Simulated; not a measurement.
# CuH: one crystal by all-electron and frozen-core methods

Aim: solve CuH at one geometry with all-electron LAPW, PAW on the default files and datasets made for this crystal, and see where they agree.

Method: DFT PBE, scalar-relativistic.

## (1) The system as given

The structure is hexagonal, space group P6_3mc (No. 186). The conventional cell has a = 2.893 Å, b = 2.893 Å, c = 4.614 Å, α = 90.00°, β = 90.00°, γ = 120.00°. Cu (site symmetry 3m) has 4 H at 1.75 to 1.78 Å as nearest neighbours. H (site symmetry 3m) is surrounded by 4 Cu at 1.75 to 1.78 Å.

Coordinates:

```
Cu H
1.0
     2.89300    0.00000    0.00000
    -1.44650    2.50541    0.00000
     0.00000    0.00000    4.61400
Cu H
2 2
Direct
  0.33333 0.66667 0.00000
  0.66667 0.33333 0.50000
  0.33333 0.66667 0.38500
  0.66667 0.33333 0.88500
```

Structure: COD 9008866, as refined from experiment and not relaxed.

Atoms are numbered in the order of the input: Cu1, Cu2, H3, H4.

## (2) All-electron LAPW

The input, input.yaml:

```yaml
crystal:
  lattice:
    - [2.8929993534, 0.0, 0.0]
    - [-1.4464996767, 2.5054109332, 0.0]
    - [0.0, 0.0, 4.614]
  atoms:
    - { symbol: Cu, position: [0.3333333333, 0.6666666667, 0.0] }
    - { symbol: Cu, position: [0.6666666667, 0.3333333333, 0.5] }
    - { symbol: H, position: [0.3333333333, 0.6666666667, 0.385] }
    - { symbol: H, position: [0.6666666667, 0.3333333333, 0.885] }
kpoints:
  mp_grid: { grid: [13, 13, 7] }
  band_path:
    path:
      - [0.0, 0.0, 0.0]
      - [0.5, 0.0, 0.0]
      - [0.3333333333, 0.3333333333, 0.0]
      - [0.0, 0.0, 0.0]
      - [0.0, 0.0, 0.5]
      - [0.5, 0.0, 0.5]
      - [0.3333333333, 0.3333333333, 0.5]
      - [0.0, 0.0, 0.5]
      - [0.5, 0.0, 0.5]
    npoints: 8
scf:
  occupations: { method: fermi_dirac, width: 0.05 }
hamiltonian:
  xc: pbe
  pseudopotentials: { kind: all_electron, lapw: { basis_error: 0.001 } }
output:
  forces: true
  stress: true
  eigenvalues: true
  populations: true
  dos: { projected: true, de: 0.2, e_range: [-14, 8] }
```

Log:

```text
Cu: projections on atomic orbitals take those of the free atom 1s2 2s2 2p6 3s2 3p6 3d10 4s1, of charge +0.00 (hamiltonian.pseudopotentials.projection_atoms)
H: projections on atomic orbitals take those of the free atom 1s1, of charge +0.00 (hamiltonian.pseudopotentials.projection_atoms)
LAPW: plane waves up to 9.716 Å⁻¹, error target 1.0e-3 eV per atom; small_component_spin mean_spin; H in spheres of 0.579 Å, 1 of its electrons in bands, Dirac shells []; Cu in spheres of 1.173 Å, 19 of its electrons in bands, Dirac shells []
Engine: dft
Pseudopotentials: kind: all_electron
Pseudopotential: Cu, LAPW, valence charge 19, Koelling and Harmon's equation, gaussian nucleus
Pseudopotential: H, LAPW, valence charge 1, Koelling and Harmon's equation, gaussian nucleus
Functional definition: PBE
  parameter kappa = 0.804
  parameter beta = 0.06672455060314922
  exchange = pbe_x(kappa = kappa, mu = beta*pi^2/3)
  correlation = pbe_c(beta = beta)
Crystal: 4 atoms, lattice volume = 33.443 Å³
Basis set: ecut = 359.67093298014686 eV, 537 PW (Γ), exchange–correlation at level 2
Bands: 24, of which v1, the nominal top of the filled ones, is band 20 counted from 1 (19 counted from 0)
Symmetry: 12 space group operations
Space group: P63mc (ITA 186), of the structure as read, at distance tolerance 3.2e-5 Å
k-points: 84 of 1183 (time reversal used)
Non-local potential: Cu, projectors of the file, none
Non-local potential: H, projectors of the file, none
Initial density: superposition of atomic densities (chi_scale 0.1, normalization cell, long waves kept (reshape's long-wave potential 0.00 eV rms))
Initial wavefunctions: plane waves of lowest kinetic energy (no species holds an atomic orbital)
Functional: x = pbe(κ = 0.804, μ = 0.2195149727645171), c = pbe(β = 0.06672455060314922)
iter 1 solved again at ethr=5.57e-3 eV; its pass at ethr=1.00e-1 eV (dr2=2.23e0 eV) is discarded
SCF iter   1: F=—  HF=-90102.127035 eV  |F-HF|=—  |Δ(HF+E_count)|=         —  Δρ=8.82e-2  dr2=2.23e0  ethr=5.57e-3  ⟨swp⟩=2.0  Hψ=13391  notcnv=0
preconditioner: auto → none  [insulator: Δε(μ)=0.455 eV  Ē_g=8.161 eV  σ=0.050 eV  W_gap=0.98  n_scr=10 (ndim 8)  ℏωp=31.5 eV  f_vac=0.000  D(μ)=0.01/eV (n_scr^D=0)  ε∞_Penn≈15.9]
SCF iter   2: F=—  HF=-90104.316378 eV  |F-HF|=—  |Δ(HF+E_count)|=    2.19e0  Δρ=4.78e-2  dr2=6.76e-1  ethr=5.57e-3  ⟨swp⟩=3.0  Hψ=7187  notcnv=0
iter 3 solved again at ethr=1.60e-4 eV; its pass at ethr=1.69e-3 eV (dr2=6.39e-2 eV) is discarded
SCF iter   3: F=—  HF=-90099.977011 eV  |F-HF|=—  |Δ(HF+E_count)|=    4.34e0  Δρ=1.34e-2  dr2=6.39e-2  ethr=1.60e-4  ⟨swp⟩=2.0  Hψ=10849  notcnv=0
SCF iter   4: F=—  HF=-90099.802882 eV  |F-HF|=—  |Δ(HF+E_count)|=         —  Δρ=8.43e-3  dr2=1.99e-2  ethr=1.60e-4  ⟨swp⟩=3.0  Hψ=6944  notcnv=0
the basis was enlarged: its passes take 133.5 KiB over the memory plan, 1 of 1 planned eigensolver slots
SCF iter   5: F=—  HF=-90099.775988 eV  |F-HF|=—  |Δ(HF+E_count)|=   2.69e-2  Δρ=3.24e-3  dr2=2.90e-3  ethr=4.96e-5  ⟨swp⟩=2.0  Hψ=5654  notcnv=0
SCF iter   6: F=—  HF=-90099.772050 eV  |F-HF|=—  |Δ(HF+E_count)|=   3.94e-3  Δρ=3.46e-4  dr2=3.24e-5  ethr=7.26e-6  ⟨swp⟩=2.1  Hψ=5641  notcnv=0
SCF iter   7: F=—  HF=-90099.772009 eV  |F-HF|=—  |Δ(HF+E_count)|=   4.06e-5  Δρ=2.05e-5  dr2=1.08e-7  ethr=8.11e-8  ⟨swp⟩=2.3  Hψ=5665  notcnv=0
SCF iter   8: F=-90099.772009 eV  HF=-90099.772009 eV  |F-HF|=3.81e-9  |Δ(HF+E_count)|=   1.52e-7  Δρ=1.36e-6  dr2=4.36e-10  ethr=2.71e-10  ⟨swp⟩=2.8  Hψ=6043  notcnv=0
SCF 1 converged in 8 iterations: F = -90099.772009 eV  dr2 = 4.36e-10
NSCF: frozen V_eff on 65 k-points
SCF converged after 8 iterations
Free energy (F): -90099.772009 eV
Harris-Foulkes:  -90099.772009 eV  (|F-HF|=3.81e-9)
Internal energy: -90099.771984 eV  (E = F + TS)
E sigma→0 (E₀):  -90099.771996 eV
Entropy (-TS):   -0.000025 eV (-0.006 meV/atom)
Fermi energy:    12.536714 eV
--- Per-component energies (eV) ---
  E_band       = -890.455895
  E_kinetic    = 91644.047007
  E_xc         = -3700.688621
  E_electrostatic = -178043.130370  (all electrons and nuclei)
  E_smearing   = -0.000025  (= −TS)
  E_closure    = 0.000000  (closes the sum)
  E_atoms      = -90086.041407  (free atoms, spherical and without spin; not in F)
  Σ components = -90099.772009   (vs F -90099.772009, Δ=0.00e0)
  Basis errors (estimates in eV, not in F): energy 4.5e-4 per atom: plane waves 4.1e-4 (2.6e-4 summed), levels above the bands 1.1e-58, relativity 3.0e-8, radial functions 3.4e-5, core shells 4.6e-10; eigenvalues (radial functions only) 2.6e-6; not estimated: angular momenta, meshes, grids; target (lapw.basis_error) 1.0e-3; muffin-tin radii H 0.579 Å, Cu 1.173 Å
--- Forces (eV/Å), atoms counted from 1 ---
  atom   1  Cu     0.00000000     0.00000000     0.04606139
  atom   2  Cu     0.00000000    -0.00000000     0.04606139
  atom   3  H      0.00000000     0.00000000    -0.04605887
  atom   4  H      0.00000000    -0.00000000    -0.04605887
  max |Σ_I F_I| component: 5.04e-6 eV/Å
--- Stress (GPa, compression-positive) ---
       -3.021064      -0.000000       0.000000
       -0.000000      -3.021064       0.000000
        0.000000       0.000000      -3.324896
  P = ⅓ Tr σ = -3.1223 GPa (-31.223 kbar)
--- Band table (eV; the first three rows and the last of 84) ---
  k-point 0: bands = ["-100.5361", "-100.5334", "-57.9450", "-57.9156", "-57.9144", "-57.9144", "-57.9094", "-57.9094", "1.2478", "4.8357", "9.0220", "9.0220", "9.0252", "9.1578", "9.1578", "9.3585", "9.3585", "9.4700", "9.8838", "9.8838", "12.7943", "21.4073", "23.9847", "26.4340"]
  k-point 1: bands = ["-100.5360", "-100.5335", "-57.9436", "-57.9171", "-57.9141", "-57.9141", "-57.9096", "-57.9096", "1.3823", "4.6100", "8.9813", "8.9974", "8.9974", "9.1329", "9.1329", "9.1474", "9.4163", "9.4163", "9.8765", "9.8765", "13.6108", "21.2264", "23.9861", "26.5937"]
  k-point 2: bands = ["-100.5356", "-100.5339", "-57.9395", "-57.9212", "-57.9134", "-57.9134", "-57.9103", "-57.9103", "1.7768", "3.9939", "8.7667", "8.8661", "8.9663", "8.9663", "9.0729", "9.0729", "9.5399", "9.5399", "9.8458", "9.8458", "15.3746", "20.5990", "24.0365", "26.6067"]
  k-point 83: bands = ["-100.5332", "-100.5331", "-57.9356", "-57.9352", "-57.9254", "-57.9236", "-57.9186", "-57.9182", "5.5791", "5.6602", "8.4555", "8.4824", "8.6623", "8.7183", "9.3913", "9.4660", "9.8333", "9.8663", "11.4384", "11.5813", "14.6911", "14.7737", "15.4317", "16.1291"]
--- Löwdin populations: 4 sites ---
  site symbol       q [e]
     0     Cu     28.4517
     1     Cu     28.4517
     2      H      1.4242
     3      H      1.4242
  spilling = 0.004137 (of n_electrons = 60.000000)
```

Run time: 41 s. Hardware: 1 thread, shared host.

Result: pressure -3.12 GPa; gap 0.55 eV; largest force 0.046 eV/Å.

Levels at the path's labelled points, in eV from the valence-band top:

```csv
point,band 17,band 18,band 19,band 20,band 21,band 22,band 23
Γ,-2.89,-2.78,-2.36,-2.36,0.55,9.16,11.74
M,-2.30,-2.26,-1.85,-1.40,2.25,3.99,5.39
K,-2.49,-2.35,-0.63,-0.63,0.92,4.58,4.58
Γ,-2.89,-2.78,-2.36,-2.36,0.55,9.16,11.74
A,-2.52,-2.52,-2.52,-2.52,6.17,6.17,12.32
L,-2.32,-2.32,-2.01,-2.01,1.46,1.46,9.99
H,-2.41,-2.41,-0.62,-0.62,2.66,2.66,3.00
A,-2.52,-2.52,-2.52,-2.52,6.17,6.17,12.32
L,-2.32,-2.32,-2.01,-2.01,1.46,1.46,9.99
```

States per cell, counted by energy window (eV from the valence-band top, on a grid of 0.20 eV):

```csv
from,to,total,Cu 3d,H 1s,Cu 4s
-10,-9,0.37,0.01,0.17,0.18
-9,-8,0.63,0.06,0.33,0.23
-8,-7,1.40,0.35,0.78,0.25
-7,-6,1.44,0.57,0.80,0.05
-6,-5,0.00,0.00,0.00,0.00
-5,-4,0.82,0.74,0.01,0.06
-4,-3,8.32,7.92,0.08,0.22
-3,-2,8.53,8.37,0.07,0.06
-2,-1,1.57,1.13,0.26,0.11
-1,0,0.76,0.43,0.24,0.04
0,1,0.02,0.00,0.00,0.01
1,2,0.58,0.07,0.03,0.29
2,3,1.13,0.10,0.10,0.54
3,4,1.08,0.06,0.14,0.49
4,5,0.81,0.04,0.12,0.29
```

## (3) PAW on the default files

Changes to input.yaml since step 2:

```diff
@@ -28,3 +28,3 @@
   xc: pbe
-  pseudopotentials: { kind: all_electron, lapw: { basis_error: 0.001 } }
+  pseudopotentials: { kind: paw }
 output:
@@ -33,3 +33,5 @@
   eigenvalues: true
+  efg: { contact_densities: true }
   populations: true
+  bader: true
   dos: { projected: true, de: 0.2, e_range: [-14, 8] }
```

Log:

```text
[... 1 set-up line as earlier in the session ...]
Pseudopotentials: kind: paw
Pseudopotential: Cu, paw, valence charge 19, recommended cutoff 420 eV (normal)
Pseudopotential: H, paw, valence charge 1, recommended cutoff 420 eV (normal)
[... 5 set-up lines as earlier in the session ...]
Crystal: 4 atoms, lattice volume = 33.443 Å³
Basis set: ecut = 420 eV, 639 PW (Γ), exchange–correlation on 40×40×64 points (8 copies of the dense FFT grid, shifted against one another)
Bands: 24, of which v1, the nominal top of the filled ones, is band 20 counted from 1 (19 counted from 0)
[... 2 set-up lines as earlier in the session ...]
k-points: 84 of 1183 (time reversal used)
Non-local potential: Cu, projectors of the file, l = 0: 3, l = 1: 2, l = 2: 3, l = 3: 1
Non-local potential: H, projectors of the file, l = 0: 2, l = 1: 1
PAW form: soft (Blöchl's): semilocal exchange-correlation on the pseudo side does not see the compensation charge
PAW one-centre angular grid: Cu, 590 points (default); XC on 64 Gauss nodes
PAW one-centre angular grid: H, 110 points (default); XC on 64 Gauss nodes
Initial density: superposition of atomic densities (neutral atoms: chi_scale 0, normalization atom), corrected by the library's trained network
Initial wavefunctions: pseudopotential atomic-orbital guess
[... 1 set-up line as earlier in the session ...]
SCF iter   1: F=—  HF=-13281.533868 eV  |F-HF|=—  |Δ(HF+E_count)|=         —  Δρ=1.04e-3  dr2=1.16e-4  ethr=1.77e-3  ⟨swp⟩=5.1  Hψ=7293  notcnv=0
preconditioner: auto → none  [insulator: Δε(μ)=0.545 eV  Ē_g=9.236 eV  σ=0.050 eV  W_gap=0.99  n_scr=10 (ndim 8)  ℏωp=31.5 eV  f_vac=0.000  D(μ)=0.00/eV (n_scr^D=0)  ε∞_Penn≈12.6]
SCF iter   2: F=—  HF=-13281.534054 eV  |F-HF|=—  |Δ(HF+E_count)|=   1.86e-4  Δρ=4.62e-4  dr2=1.98e-5  ethr=2.91e-7  ⟨swp⟩=3.1  Hψ=5213  notcnv=0
SCF iter   3: F=—  HF=-13281.534143 eV  |F-HF|=—  |Δ(HF+E_count)|=   8.83e-5  Δρ=2.44e-4  dr2=5.55e-6  ethr=4.96e-8  ⟨swp⟩=2.0  Hψ=3024  notcnv=0
iter 4 did not close the SCF: its close was put off for the readings that it lacked (scf_convergence_deferred on its scf_iter line)
SCF iter   4: F=-13281.534166 eV  HF=-13281.534166 eV  |F-HF|=2.71e-8  |Δ(HF+E_count)|=   2.31e-5  Δρ=2.38e-5  dr2=7.20e-8  ethr=1.39e-8  ⟨swp⟩=2.0  Hψ=3024  notcnv=0
iter 5 did not close the SCF: its close was put off for the readings that it lacked (scf_convergence_deferred on its scf_iter line)
SCF iter   5: F=-13281.534166 eV  HF=-13281.534166 eV  |F-HF|=1.93e-9  |Δ(HF+E_count)|=   4.03e-9  Δρ=3.91e-6  dr2=3.03e-9  ethr=1.80e-10  ⟨swp⟩=2.0  Hψ=3018  notcnv=0
SCF iter   6: F=-13281.534166 eV  HF=-13281.534166 eV  |F-HF|=4.91e-11  |Δ(HF+E_count)|=  3.33e-10  Δρ=8.06e-7  dr2=1.18e-10  ethr=7.56e-12  ⟨swp⟩=1.9  Hψ=6160  notcnv=0
SCF 1 converged in 6 iterations: F = -13281.534166 eV  dr2 = 1.18e-10
NSCF: frozen V_eff on 65 k-points
SCF converged after 6 iterations
Free energy (F): -13281.534166 eV
Harris-Foulkes:  -13281.534166 eV  (|F-HF|=4.91e-11)
Internal energy: -13281.534141 eV  (E = F + TS)
E sigma→0 (E₀):  -13281.534153 eV
Entropy (-TS):   -0.000025 eV (-0.006 meV/atom)
Fermi energy:    12.640729 eV
--- Per-component energies (eV) ---
  E_band       = -886.361408
  E_kinetic    = 625.554729
  E_local      = -9220.320917  (includes V_loc(G=0)·N_el)
  E_nonlocal   = 794.395581
  E_hartree    = 4044.728758
  E_xc         = -195.238400
  E_vxc        = -251.974595  (∫ρ·V_xc dr)
  E_paw        = -3336.806988  (= ΣΔE_a)
  E_vpaw       = -923.472865  (= ΣTr[D̂ρ^β])
  E_aug_tail   = -0.001566  (compensation charges beyond the density's cutoff)
  E_ewald      = -5993.845338
  E_smearing   = -0.000025  (= −TS)
  E_closure    = -0.000000  (closes the sum)
  Σ components = -13281.534166   (vs F -13281.534166, Δ=0.00e0)
--- Forces (eV/Å), atoms counted from 1 ---
  atom   1  Cu    -0.00000000     0.00000000     0.04593138
  atom   2  Cu     0.00000000    -0.00000000     0.04593138
  atom   3  H     -0.00000000     0.00000000    -0.04593098
  atom   4  H      0.00000000    -0.00000000    -0.04593098
  max |Σ_I F_I| component: 8.02e-7 eV/Å
--- Stress (GPa, compression-positive) ---
       -3.062718      -0.000000       0.000000
       -0.000000      -3.062718       0.000000
        0.000000       0.000000      -3.366131
  P = ⅓ Tr σ = -3.1639 GPa (-31.639 kbar)
--- PAW observables at the nuclei: V_zz in 10²¹ V/m², potentials from the cell's mean, atoms counted from 1 ---
  atom   1  Cu V_zz =    +0.490191   η = 0.0000   by run symmetry: allowed
            electrostatic potential = -3757.166587 V   contact ρ = 147547.399558 e/Å³
  atom   2  Cu V_zz =    +0.490191   η = 0.0000   by run symmetry: allowed
            electrostatic potential = -3757.166587 V   contact ρ = 147547.399558 e/Å³
  atom   3  H  V_zz =    -0.081484   η = 0.0000   by run symmetry: allowed
            electrostatic potential = -44.900268 V   contact ρ = 2.757319 e/Å³
  atom   4  H  V_zz =    -0.081484   η = 0.0000   by run symmetry: allowed
            electrostatic potential = -44.900268 V   contact ρ = 2.757319 e/Å³
--- Band table (eV; the first three rows and the last of 84) ---
  k-point 0: bands = ["-100.4346", "-100.4318", "-57.8423", "-57.8129", "-57.8112", "-57.8112", "-57.8062", "-57.8062", "1.3477", "4.9403", "9.1240", "9.1240", "9.1267", "9.2597", "9.2597", "9.4602", "9.4602", "9.5725", "9.9855", "9.9855", "12.8984", "21.5128", "24.0845", "26.5134"]
  k-point 1: bands = ["-100.4345", "-100.4320", "-57.8409", "-57.8144", "-57.8110", "-57.8110", "-57.8065", "-57.8065", "1.4822", "4.7139", "9.0828", "9.0993", "9.0993", "9.2348", "9.2348", "9.2496", "9.5179", "9.5179", "9.9782", "9.9782", "13.7155", "21.3321", "24.0851", "26.6715"]
  k-point 2: bands = ["-100.4341", "-100.4323", "-57.8368", "-57.8185", "-57.8103", "-57.8103", "-57.8072", "-57.8072", "1.8770", "4.0967", "8.8688", "8.9678", "9.0682", "9.0682", "9.1749", "9.1749", "9.6416", "9.6416", "9.9474", "9.9474", "15.4800", "20.7056", "24.1349", "26.6935"]
  k-point 83: bands = ["-100.4316", "-100.4315", "-57.8327", "-57.8323", "-57.8222", "-57.8204", "-57.8156", "-57.8153", "5.6829", "5.7640", "8.5580", "8.5848", "8.7645", "8.8204", "9.4931", "9.5678", "9.9348", "9.9678", "11.5417", "11.6847", "14.7960", "14.8780", "15.5360", "16.2338"]
--- Löwdin populations: 4 sites ---
  site symbol       q [e]
     0     Cu     18.4597
     1     Cu     18.4597
     2      H      1.4126
     3      H      1.4126
  spilling = 0.006386 (of n_electrons = 40.000000)
--- Bader charges: 4 sites ---
  site symbol  charge [e]  shift [e]
     0     Cu      0.3557     0.0002
     1     Cu      0.3557     0.0002
     2      H     -0.3557     0.0002
     3      H     -0.3557     0.0002
  estimated error of the sums over rays = 2.9e-4 e
```

Wall time 35 s (1 thread, shared host).

Read from it: pressure -3.16 GPa; gap 0.55 eV; largest force 0.046 eV/Å; Vzz Cu1 0.49 (η = 0.00), H3 -0.08 (η = 0.00) (10²¹ V/m²).

```csv
atom,Bader charge (e),basin volume (Å³)
Cu1,+0.36,12.50
H3,-0.36,4.23
```

[end of part 1 of 2]
